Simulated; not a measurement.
## GaFeO3: balancing the decomposition

All numbers below come from DFT PBE, scalar-relativistic, plane waves, PAW. All cells share a 420 eV cutoff and Γ-centred k meshes spaced at most about 0.3 Å⁻¹ (2π included). Spin is collinear in cells that carry moments; the others ran without spin or lost their moments.

Formation energies are uncorrected and refer to the elements' standard structures at the same level (O₂ as a molecule).

All energies are static (0 K, no zero-point motion). No Hubbard U is applied to the 3d shell of Fe. The magnetic state reached may not be the lowest.

A trial structure of GaFeO3 (reached from: Ga and Fe ordered on corundum sites; relaxed: space group R3c (No. 161), a = 5.068 Å, c = 13.691 Å) has a formation energy of -1.490 eV/atom. At its composition the lowest mixture among the elements and 15 reference phases computed alike (known compounds that weren't computed, and may change it: Fe25O32, Fe7O9, Fe8O17, FeO3) consists of these:

```csv
phase,source,ΔE_f (eV/atom)
Fe2O3 (R-3c),COD,-1.278
Ga2O3 (C2/m),Materials Project,-1.823
```

Q: Write the balanced decomposition and find its energy per atom, per formula unit and per mole of formula units.

A: Balancing Ga, Fe and O gives 2 GaFeO3 → Fe2O3 + Ga2O3. The left side holds 10 atoms, and the products take 5/10 (Fe2O3) and 5/10 (Ga2O3) of them. The mixture therefore lies at 5/10 × (-1.278) + 5/10 × (-1.823) = -1.551 eV/atom. The reaction energy is -1.551 − (-1.490) = -0.061 eV/atom. Times 5 atoms that is -0.305 eV per GaFeO3, and times 96.485 it is -29 kJ per mole of GaFeO3. Decomposition is downhill, so the trial structure is unstable against this mixture.
